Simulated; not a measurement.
# ZrH: what a guessed cell relaxes into

Where does this trial cell of ZrH go when cell and atoms are let free?

Program: an electronic-structure code. Level of theory: DFT PBE, scalar-relativistic, plane waves, PAW. These are calculated values, not measurements.

## 1. The structure to begin with

The structure is hexagonal, space group P6/mmm (No. 191). The conventional cell has a = 3.013 Å, b = 3.013 Å, c = 3.609 Å, α = 90.00°, β = 90.00°, γ = 120.00°. Zr (site symmetry 6/mmm) is surrounded by 2 H at 1.80 Å. H (site symmetry 6/mmm) has 2 Zr at 1.80 Å as nearest neighbours.

Structure file:

```xyz
2
Lattice="3.0132 0.0000 0.0000 -1.5066 2.6095 0.0000 0.0000 0.0000 3.6093" Properties=species:S:1:pos:R:3 pbc="T T T"
Zr    0.0000    0.0000    1.8047
H     0.0000    0.0000    0.0000
```

A structure generator made this guess: random cell by space group and Wyckoff sites (P6/mmm, No. 191). The dimensions are guesses.

## 2. The guess as it stands, on a coarse mesh

input.yaml

```yaml
crystal:
  lattice:
    - [3.01322109, 0.0, 0.0]
    - [-1.50661055, 2.60952601, 0.0]
    - [0.0, 0.0, 3.60930973]
  atoms:
    - { symbol: Zr, position: [0.0, 0.0, 0.5] }
    - { symbol: H, position: [0.0, 0.0, 0.0] }
basis:
  ecutwfc: 420
kpoints:
  mp_grid: { grid: [6, 6, 6] }
hamiltonian:
  xc: pbe
scf:
  occupations: { method: gaussian, width: 0.1 }
  lower_state_search: "off"
output:
  forces: true
  stress: true
  eigenvalues: true
```

Launch:

```console
> dft run input.yaml --threads 1 --pin off --max-ram 2560MiB --backend cpu --events-out ev --progress --plain --runs-dir out
```

The log of the run, cut to the lines that bear on the results:

```text
Warning: RAYON_NUM_THREADS=1 ignored (pool sized by the plan → 1); use --threads N
[...]
Pseudopotentials: kind: paw
Pseudopotential: Zr, paw, valence charge 12, recommended cutoff 420 eV (normal), Zr.paw
Pseudopotential: H, paw, valence charge 1, recommended cutoff 420 eV (normal), H.paw
Functional definition: PBE
[...]
Crystal: 2 atoms, lattice volume = 28.380 Å³
Basis set: ecut = 420 eV, 541 PW (Γ), exchange–correlation on 48×48×50 points (8 copies of the dense FFT grid, shifted against one another)
Bands: 11, of which v1, the nominal top of the filled ones, is band 7 counted from 1 (6 counted from 0)
Symmetry: 24 space group operations
Space group: P6/mmm (ITA 191), of the structure as read, at distance tolerance 3.1e-5 Å
k-points: 28 of 216
[...]
SCF iter   1: F=—  HF=-4198.766387 eV  |F-HF|=—  |Δ(HF+E_count)|=         —  Δρ=1.18e-2  dr2=5.42e-2  ethr=1.77e-3  ⟨swp⟩=5.0  Hψ=1654  notcnv=0
[...]
SCF iter   6: F=-4198.747530 eV  HF=-4198.747530 eV  |F-HF|=9.20e-10  |Δ(HF+E_count)|=   1.94e-7  Δρ=4.47e-6  dr2=3.36e-9  ethr=7.69e-10  ⟨swp⟩=6.4  Hψ=1479  notcnv=0
[...]
SCF converged after 6 iterations
Free energy (F): -4198.747530 eV
[...]
E sigma→0 (E₀):  -4198.743145 eV
Entropy (-TS):   -0.008771 eV (-4.385 meV/atom)
Fermi energy:    10.910691 eV
[...]
--- Forces (eV/Å), atoms counted from 1 ---
  atom   1  Zr    -0.00000000     0.00000000     0.00000000
  atom   2  H      0.00000000     0.00000000     0.00000000
[...]
--- Stress (GPa, compression-positive) ---
        8.636149       0.000000       0.000000
        0.000000       8.636149       0.000000
        0.000000       0.000000      20.733223
  P = ⅓ Tr σ = 12.6685 GPa (126.685 kbar)
--- Band table (eV; the first three rows and the last of 28) ---
  k-point 0: bands = ["-37.4736", "-15.4371", "-14.8865", "-14.8865", "3.9888", "7.8138", "12.4397", "12.4397", "15.8960", "15.8960", "18.5407"]
[...]
```

Wall time 0.69 s (1 thread of Arm Neoverse V2, shared host); peak memory 0.26 GiB.

The probe gives pressure 12.7 GPa, largest force 0.00 eV/Å, gap on this mesh none (metal). A cheap, loose relaxation comes first.

## 3. A loose first relaxation

input.yaml: that of step 2 with these lines changed.

```diff
@@ -21 +21,6 @@
   eigenvalues: true
+relax:
+  adjacent_minimum: "off"
+  f_tol: 0.04
+  max_steps: 70
+  cell: { stress_tol: 0.4 }
```

Launch:

```console
> dft run input.yaml --threads 1 --pin off --max-ram 2560MiB --backend cpu --events-out ev --progress --plain --runs-dir out
```

The log of the run:

```text
Warning: RAYON_NUM_THREADS=1 ignored (pool sized by the plan → 1); use --threads N
Engine: dft, aarch64-unknown-linux-gnu
[... 4 set-up lines as earlier in the session ...]
  parameter kappa = 0.804
  parameter beta = 0.06672455060314922
  exchange = pbe_x(kappa = kappa, mu = beta*pi^2/3)
  correlation = pbe_c(beta = beta)
Crystal: 2 atoms, lattice volume = 28.380 Å³
Basis set: ecut = 420 eV, 541 PW (Γ), exchange–correlation on 48×48×50 points (8 copies of the dense FFT grid, shifted against one another)
Bands: 11, of which v1, the nominal top of the filled ones, is band 7 counted from 1 (6 counted from 0)
[... 2 set-up lines as earlier in the session ...]
k-points: 28 of 216
Non-local potential: Zr, projectors of the file, l = 0: 3, l = 1: 2, l = 2: 2, l = 3: 2
Non-local potential: H, projectors of the file, l = 0: 2, l = 1: 1
PAW form: soft (Blöchl's): semilocal exchange-correlation on the pseudo side does not see the compensation charge
PAW one-centre angular grid: Zr, 590 points (default); XC on 64 Gauss nodes
PAW one-centre angular grid: H, 110 points (default); XC on 64 Gauss nodes
Initial density: superposition of atomic densities (neutral atoms: chi_scale 0, normalization atom), corrected by the library's trained network
Initial wavefunctions: pseudopotential atomic-orbital guess
Functional: x = pbe(κ = 0.804, μ = 0.2195149727645171), c = pbe(β = 0.06672455060314922)
SCF iter   1: F=—  HF=-4198.766387 eV  |F-HF|=—  |Δ(HF+E_count)|=         —  Δρ=1.18e-2  dr2=5.42e-2  ethr=1.77e-3  ⟨swp⟩=5.0  Hψ=1654  notcnv=0
preconditioner: auto → none  [insulator: Δε(μ)=0.119 eV  Ē_g=6.363 eV  σ=0.100 eV  W_gap=0.59  n_scr=2 (ndim 8)  ℏωp=15.6 eV  f_vac=0.000  D(μ)=1.46/eV (n_scr^D=20)  ε∞_Penn≈7.0]
SCF iter   2: F=—  HF=-4198.747625 eV  |F-HF|=—  |Δ(HF+E_count)|=   1.88e-2  Δρ=2.84e-3  dr2=2.68e-3  ethr=4.17e-4  ⟨swp⟩=2.1  Hψ=609  notcnv=0  defer=8
SCF iter   3: F=—  HF=-4198.747411 eV  |F-HF|=—  |Δ(HF+E_count)|=   2.14e-4  Δρ=1.16e-3  dr2=2.79e-4  ethr=2.06e-5  ⟨swp⟩=2.3  Hψ=389  notcnv=0  defer=9
SCF iter   4: F=—  HF=-4198.747510 eV  |F-HF|=—  |Δ(HF+E_count)|=   9.91e-5  Δρ=3.61e-4  dr2=2.05e-5  ethr=2.15e-6  ⟨swp⟩=2.3  Hψ=366  notcnv=0  defer=9
SCF iter   5: F=—  HF=-4198.747530 eV  |F-HF|=—  |Δ(HF+E_count)|=   2.00e-5  Δρ=4.74e-5  dr2=2.40e-7  ethr=1.58e-7  ⟨swp⟩=2.1  Hψ=347  notcnv=0  defer=9
SCF iter   6: F=-4198.747530 eV  HF=-4198.747530 eV  |F-HF|=9.20e-10  |Δ(HF+E_count)|=   1.94e-7  Δρ=4.47e-6  dr2=3.36e-9  ethr=7.69e-10  ⟨swp⟩=6.4  Hψ=1479  notcnv=0
SCF 1 converged in 6 iterations: F = -4198.747530 eV  dr2 = 3.36e-9
relax step   1: F+E_penalty+E_count = -4198.74753007 eV  Δ(F+E_penalty+E_count) = +0.000e0 eV  max|allowed force component| = 4.012e-36 eV/Å  Δτ_max = 0.0000 Å  P = +12.669 GPa  Ω = 28.380 Å³  (6 SCF iters, dr2 threshold 1.00e-7 eV, accepted)
Crystal: 2 atoms, lattice volume = 31.865 Å³
Basis set: ecut = 420 eV, 613 PW (Γ), exchange–correlation on 48×48×50 points (8 copies of the dense FFT grid, shifted against one another)
Initial density: handed on by an earlier stage of this run
Initial wavefunctions: those handed on with the density
iter 1 solved again at ethr=2.73e-4 eV; its pass at ethr=3.10e-3 eV (dr2=3.55e-2 eV) is discarded
SCF iter   1: F=—  HF=-4198.912790 eV  |F-HF|=—  |Δ(HF+E_count)|=         —  Δρ=1.07e-2  dr2=3.58e-2  ethr=2.73e-4  ⟨swp⟩=1.0  Hψ=2107  notcnv=0
preconditioner: auto → none  [metal: Δε(μ)=0.052 eV  Ē_g=5.634 eV  σ=0.100 eV  W_gap=0.27  n_scr=8 (ndim 8)  ℏωp=14.7 eV  f_vac=0.000  D(μ)=3.32/eV (n_scr^D=40)]
SCF iter   2: F=—  HF=-4198.902277 eV  |F-HF|=—  |Δ(HF+E_count)|=   1.05e-2  Δρ=3.01e-3  dr2=4.57e-3  ethr=2.73e-4  ⟨swp⟩=2.0  Hψ=462  notcnv=0
SCF iter   3: F=—  HF=-4198.901290 eV  |F-HF|=—  |Δ(HF+E_count)|=   9.87e-4  Δρ=1.23e-3  dr2=4.08e-4  ethr=3.52e-5  ⟨swp⟩=1.3  Hψ=441  notcnv=0
SCF iter   4: F=—  HF=-4198.901202 eV  |F-HF|=—  |Δ(HF+E_count)|=   8.74e-5  Δρ=1.75e-4  dr2=4.19e-6  ethr=3.14e-6  ⟨swp⟩=2.0  Hψ=349  notcnv=0
SCF iter   5: F=—  HF=-4198.901160 eV  |F-HF|=—  |Δ(HF+E_count)|=   4.26e-5  Δρ=4.46e-5  dr2=2.62e-7  ethr=3.22e-8  ⟨swp⟩=2.5  Hψ=439  notcnv=0
SCF iter   6: F=-4198.901160 eV  HF=-4198.901160 eV  |F-HF|=6.00e-9  |Δ(HF+E_count)|=   2.92e-7  Δρ=7.39e-6  dr2=6.32e-9  ethr=1.54e-9  ⟨swp⟩=5.1  Hψ=1440  notcnv=0
SCF 2 converged in 6 iterations: F = -4198.901160 eV  dr2 = 6.32e-9
relax step   2: F+E_penalty+E_count = -4198.90116006 eV  Δ(F+E_penalty+E_count) = -1.536e-1 eV  max|allowed force component| = 1.605e-34 eV/Å  Δτ_max = 0.0000 Å  P = +1.702 GPa  Ω = 31.865 Å³  energy of the carried Pulay correction = -2.299e-3 eV  (6 SCF iters, dr2 threshold 2.00e-7 eV, accepted)
Crystal: 2 atoms, lattice volume = 32.520 Å³
Basis set: ecut = 420 eV, 625 PW (Γ), exchange–correlation on 48×48×50 points (8 copies of the dense FFT grid, shifted against one another)
iter 1 solved again at ethr=4.80e-6 eV; its pass at ethr=3.10e-3 eV (dr2=6.24e-4 eV) is discarded
SCF iter   1: F=—  HF=-4198.904986 eV  |F-HF|=—  |Δ(HF+E_count)|=         —  Δρ=1.43e-3  dr2=6.13e-4  ethr=4.80e-6  ⟨swp⟩=1.3  Hψ=2042  notcnv=0
preconditioner: auto → none  [metal: Δε(μ)=0.015 eV  Ē_g=5.588 eV  σ=0.100 eV  W_gap=0.09  n_scr=8 (ndim 8)  ℏωp=14.6 eV  f_vac=0.000  D(μ)=3.15/eV (n_scr^D=40)]
SCF iter   2: F=—  HF=-4198.904815 eV  |F-HF|=—  |Δ(HF+E_count)|=   1.71e-4  Δρ=4.32e-4  dr2=8.71e-5  ethr=4.71e-6  ⟨swp⟩=2.0  Hψ=345  notcnv=0
SCF iter   3: F=—  HF=-4198.904751 eV  |F-HF|=—  |Δ(HF+E_count)|=   6.37e-5  Δρ=1.73e-4  dr2=1.00e-5  ethr=6.70e-7  ⟨swp⟩=1.9  Hψ=347  notcnv=0
SCF iter   4: F=-4198.904749 eV  HF=-4198.904749 eV  |F-HF|=5.41e-8  |Δ(HF+E_count)|=   2.81e-6  Δρ=2.79e-5  dr2=1.23e-7  ethr=1.54e-9  ⟨swp⟩=3.4  Hψ=1208  notcnv=0
SCF 3 converged in 4 iterations: F = -4198.904749 eV  dr2 = 1.23e-7
relax step   3: F+E_penalty+E_count = -4198.90474858 eV  Δ(F+E_penalty+E_count) = -3.589e-3 eV  max|allowed force component| = 2.022e-30 eV/Å  Δτ_max = 0.0000 Å  P = +0.283 GPa  Ω = 32.520 Å³  energy of the carried Pulay correction = -2.694e-3 eV  (4 SCF iters, dr2 threshold 2.00e-7 eV, accepted)
Crystal: 2 atoms, lattice volume = 32.647 Å³
iter 1 solved again at ethr=2.68e-7 eV; its pass at ethr=3.10e-3 eV (dr2=3.48e-5 eV) is discarded
SCF iter   1: F=—  HF=-4198.904856 eV  |F-HF|=—  |Δ(HF+E_count)|=         —  Δρ=3.27e-4  dr2=3.50e-5  ethr=2.68e-7  ⟨swp⟩=2.3  Hψ=1974  notcnv=0
preconditioner: auto → none  [metal: Δε(μ)=0.018 eV  Ē_g=5.573 eV  σ=0.100 eV  W_gap=0.10  n_scr=8 (ndim 8)  ℏωp=14.5 eV  f_vac=0.000  D(μ)=3.15/eV (n_scr^D=40)]
SCF iter   2: F=—  HF=-4198.904797 eV  |F-HF|=—  |Δ(HF+E_count)|=   5.91e-5  Δρ=9.45e-5  dr2=4.68e-6  ethr=2.68e-7  ⟨swp⟩=2.0  Hψ=366  notcnv=0
SCF iter   3: F=—  HF=-4198.904796 eV  |F-HF|=—  |Δ(HF+E_count)|=   8.58e-7  Δρ=4.05e-5  dr2=4.70e-7  ethr=3.60e-8  ⟨swp⟩=2.1  Hψ=369  notcnv=0
SCF iter   4: F=-4198.904796 eV  HF=-4198.904796 eV  |F-HF|=3.22e-9  |Δ(HF+E_count)|=   8.18e-8  Δρ=6.96e-6  dr2=8.64e-9  ethr=1.54e-9  ⟨swp⟩=4.9  Hψ=1320  notcnv=0
SCF 4 converged in 4 iterations: F = -4198.904796 eV  dr2 = 8.64e-9
relax step   4: F+E_penalty+E_count = -4198.90479641 eV  Δ(F+E_penalty+E_count) = -4.783e-5 eV  max|allowed force component| = 1.315e-31 eV/Å  Δτ_max = 0.0000 Å  P = +0.009 GPa  Ω = 32.647 Å³  energy of the carried Pulay correction = -2.771e-3 eV  (4 SCF iters, dr2 threshold 2.00e-7 eV, accepted)
Basis set: ecut = 420 eV, 625 PW (Γ), exchange–correlation on 48×48×54 points (8 copies of the dense FFT grid, shifted against one another)
Initial wavefunctions: pseudopotential atomic-orbital guess (no wavefunctions were taken with the density)
iter 1 solved again at ethr=9.59e-8 eV; its pass at ethr=3.10e-3 eV (dr2=1.25e-5 eV) is discarded
SCF iter   1: F=—  HF=-4198.908103 eV  |F-HF|=—  |Δ(HF+E_count)|=         —  Δρ=5.25e-4  dr2=7.38e-6  ethr=9.59e-8  ⟨swp⟩=3.1  Hψ=2502  notcnv=0
preconditioner: auto → none  [metal: Δε(μ)=0.018 eV  Ē_g=5.575 eV  σ=0.100 eV  W_gap=0.10  n_scr=8 (ndim 8)  ℏωp=14.5 eV  f_vac=0.000  D(μ)=3.14/eV (n_scr^D=40)]
SCF iter   2: F=—  HF=-4198.908343 eV  |F-HF|=—  |Δ(HF+E_count)|=   2.40e-4  Δρ=2.61e-4  dr2=1.57e-6  ethr=5.67e-8  ⟨swp⟩=2.0  Hψ=344  notcnv=0
SCF iter   3: F=—  HF=-4198.908421 eV  |F-HF|=—  |Δ(HF+E_count)|=   7.78e-5  Δρ=4.08e-5  dr2=3.01e-7  ethr=1.21e-8  ⟨swp⟩=2.0  Hψ=372  notcnv=0
SCF iter   4: F=—  HF=-4198.908422 eV  |F-HF|=—  |Δ(HF+E_count)|=   1.05e-6  Δρ=7.16e-6  dr2=4.57e-9  ethr=2.31e-9  ⟨swp⟩=2.1  Hψ=383  notcnv=0
SCF iter   5: F=-4198.908422 eV  HF=-4198.908422 eV  |F-HF|=4.64e-10  |Δ(HF+E_count)|=   2.56e-8  Δρ=8.72e-7  dr2=5.26e-11  ethr=9.85e-12  ⟨swp⟩=4.3  Hψ=967  notcnv=0
SCF 5 converged in 5 iterations: F = -4198.908422 eV  dr2 = 5.26e-11
relax step   5: F+E_penalty+E_count = -4198.90842166 eV  Δ(F+E_penalty+E_count) = -3.625e-3 eV  max|allowed force component| = 1.656e-32 eV/Å  Δτ_max = 0.0000 Å  P = +0.068 GPa  Ω = 32.647 Å³  stress off target by 9.48e-2 GPa  SCF on the basis re-selected at this cell (its energy is not comparable with the rows above)  (5 SCF iters)
basis re-selected at this cell: Δ(F+E_penalty+E_count) = -3.625e-3 eV, ΔP = +0.060 GPa vs the last step (what re-selecting the basis moved, of the pressure what is left beyond the Pulay correction that the steps carried, after the strain that the cell walked since its last selection, with what the two solves' SCF thresholds leave and, on support functions, any second-order correction that the steps lacked; it is no measure of the basis error at this ecutwfc). The dense FFT grid was sized anew with the basis: this SCF ran on 24×24×27 points, the steps before it on 24×24×25, so part of this shift can come from that change (see relax.cell in the input reference). This SCF's stress stands 9.48e-2 GPa from its target on what of the cell is left free (relax.cell.stress_tol is 4.00e-1 GPa) and its largest allowed force component is 1.66e-32 eV/Å (relax.f_tol is 4.00e-2 eV/Å): within both
SCF converged after 5 iterations
Free energy (F): -4198.908422 eV
Harris-Foulkes:  -4198.908422 eV  (|F-HF|=4.64e-10)
Internal energy: -4198.892709 eV  (E = F + TS)
E sigma→0 (E₀):  -4198.900565 eV
Entropy (-TS):   -0.015713 eV (-7.856 meV/atom)
Fermi energy:    9.166111 eV
--- Per-component energies (eV) ---
  E_band       = -149.221446
  E_kinetic    = 346.081831
  E_local      = -823.975232  (includes V_loc(G=0)·N_el)
  E_nonlocal   = 82.317138
  E_hartree    = 264.531268
  E_xc         = -169.847435
  E_vxc        = -201.467244  (∫ρ·V_xc dr)
  E_paw        = -2954.685815  (= ΣΔE_a)
  E_vpaw       = -81.239329  (= ΣTr[D̂ρ^β])
  E_aug_tail   = -0.001220  (compensation charges beyond the density's cutoff)
  E_ewald      = -943.313244
  E_smearing   = -0.015713  (= −TS)
  E_closure    = 0.000000  (closes the sum)
  Σ components = -4198.908422   (vs F -4198.908422, Δ=0.00e0)
--- Forces (eV/Å), atoms counted from 1 ---
  atom   1  Zr     0.00000000    -0.00000000     0.00000000
  atom   2  H     -0.00000000    -0.00000000     0.00000000
  max |Σ_I F_I| component: 3.36e-32 eV/Å
--- Stress (GPa, compression-positive) ---
        0.054980      -0.000000       0.000000
       -0.000000       0.054980      -0.000000
        0.000000      -0.000000       0.094801
  P = ⅓ Tr σ = 0.0683 GPa (0.683 kbar)
--- Band table (eV; the first three rows and the last of 28) ---
  k-point 0: bands = ["-39.5735", "-17.5537", "-17.1562", "-17.1562", "2.7421", "6.2481", "10.4992", "10.4992", "13.3767", "13.3767", "15.7121"]
  k-point 1: bands = ["-39.5716", "-17.5976", "-17.1548", "-17.1548", "3.2122", "6.3144", "10.5251", "10.5251", "13.2079", "13.2079", "14.6788"]
  k-point 2: bands = ["-39.5677", "-17.6840", "-17.1521", "-17.1521", "4.4079", "6.3594", "10.5779", "10.5779", "12.8996", "12.8996", "12.9661"]
  k-point 27: bands = ["-39.4348", "-17.7497", "-17.7497", "-17.5686", "8.0225", "8.9345", "8.9345", "9.8238", "9.8238", "12.6468", "18.0604"]
--- Relaxed structure (4 steps of the walk, 4 accepted, 1 SCFs on fresh bases) ---
  F+E_penalty+E_count = -4198.90842166 eV   max|allowed force component| = 1.656e-32 eV/Å   (the final SCF, on the basis selected at the relaxed cell)
  cell:  # Å, volume = 32.6466 Å³
    - [3.142910408545533, 3.010997267236198e-9, -2.4340399909050675e-42]
    - [-1.5714552068803669, 2.721840254113462, -2.200290282378284e-33]
    - [0.0, -3.0432841432537977e-33, 3.8163127325715345]
  atoms:
    - { symbol: Zr, position: [1.525085479929038e-36, -9.549811036261049e-37, 0.5000000000000001] }
    - { symbol: H, position: [-1.5250854799290214e-36, 9.54981103626079e-37, -1.2868893973670072e-85] }
```

Run time: 3.4 s. Hardware: 1 thread of Arm Neoverse V2, shared host; peak memory 0.28 GiB.

The steps of the relaxation:

```
step  E - E(step 1) (eV/cell)  largest force component (eV/Å)  pressure (GPa)  volume (Å³)
   1                   0.0000                          0.0000           12.67        28.38
   2                  -0.1536                          0.0000            1.70        31.87
   3                  -0.1572                          0.0000            0.28        32.52
   4                  -0.1573                          0.0000            0.01        32.65
   5                  -0.1609                          0.0000            0.07        32.65
```

Step 1 is the start. Step 5 repeats the geometry before it on a plane-wave basis chosen anew for that cell, so its energy need not be comparable with the rows above.

|  | before | after | change |
| --- | --- | --- | --- |
| a (Å) | 3.013 | 3.143 | +4.3 % |
| b (Å) | 3.013 | 3.143 | +4.3 % |
| c (Å) | 3.609 | 3.816 | +5.7 % |
| volume (Å³/atom) | 14.19 | 16.32 | +15.0 % |
| shortest distance (Å) | 1.805 | 1.908 | +5.7 % |
| space group (0.01 Å) | P6/mmm | P6/mmm | same |

Forces and stress were held to the start's 24 operations: a distortion of lower symmetry was not tested.

## 4. Spin check on a coarse mesh

input.yaml

```yaml
crystal:
  lattice:
    - [3.1429104085, 0.0, 0.0]
    - [-1.5714552043, 2.7218402556, 0.0]
    - [0.0, 0.0, 3.8163127326]
  atoms:
    - { symbol: Zr, position: [0.0, 0.0, 0.5], spin: 1.0 }
    - { symbol: H, position: [0.0, 0.0, 0.0] }
basis:
  ecutwfc: 420
kpoints:
  mp_grid: { grid: [6, 6, 4] }
hamiltonian:
  xc: pbe
scf:
  occupations: { method: gaussian, width: 0.1 }
  lower_state_search: "off"
output:
  forces: true
  stress: true
  eigenvalues: true
  populations: true
magnetization:
  spin_polarized: true
```

Launch:

```console
> dft run input.yaml --threads 1 --pin off --max-ram 2560MiB --backend cpu --events-out ev --progress --plain --runs-dir out
```

The log of the run, cut to the lines that bear on the results:

```text
[...]
SCF converged after 17 iterations
Magnetization: 0.0000 μB (6.5000 up, 6.5000 down)
Absolute magnetization: 0.0000 μB (∫|ρ↑−ρ↓|, with the PAW one-centre terms)
Spin contamination: 0.0000 ħ² per cell (⟨S²⟩ above its minimum at these occupations)
Per-site moments (μB) at R_I (Å): [(6.37732100419908e-6, 0.78711450109875), (1.8572620176921658e-7, 0.78711450109875)]
Free energy (F): -4198.920549 eV
[...]
E sigma→0 (E₀):  -4198.914026 eV
Entropy (-TS):   -0.013047 eV (-6.524 meV/atom)
Fermi energy:    9.177263 eV
[...]
--- Forces (eV/Å), atoms counted from 1 ---
  atom   1  Zr     0.00000000     0.00000000     0.00000000
  atom   2  H      0.00000000     0.00000000     0.00000000
[...]
--- Stress (GPa, compression-positive) ---
       -0.237446      -0.000000       0.000000
       -0.000000      -0.237446       0.000000
        0.000000       0.000000       0.255414
  P = ⅓ Tr σ = -0.0732 GPa (-0.732 kbar)
--- Band table (eV; the first three rows and the last of 42) ---
  k-point 0 ↑: bands = ["-39.5773", "-17.5673", "-17.1544", "-17.1544", "2.7273", "6.2494", "10.5065", "10.5065", "13.3712", "13.3712", "15.7112"]
[...]
--- Löwdin populations: 2 sites ---
  site symbol       q [e]    m [muB]
     0     Zr     11.6953     0.0000
     1      H      1.2624    -0.0000
  spilling = 0.003259 (of n_electrons = 13.000000)
```

Wall time 1.9 s (1 thread of Arm Neoverse V2, shared host); peak memory 0.27 GiB.

Site by site:

| atom | Löwdin electrons |
| --- | --- |
| Zr1 | 11.70 |
| H2 | 1.26 |

The same cell is solved with trial moments on Zr. The largest site moment that stays is 0.00 μB and the cell's total 0.00 μB. The workflow keeps spin only above 0.25 μB on a site, so the next run goes without spin.

(Part 1 of 2 ends here.)
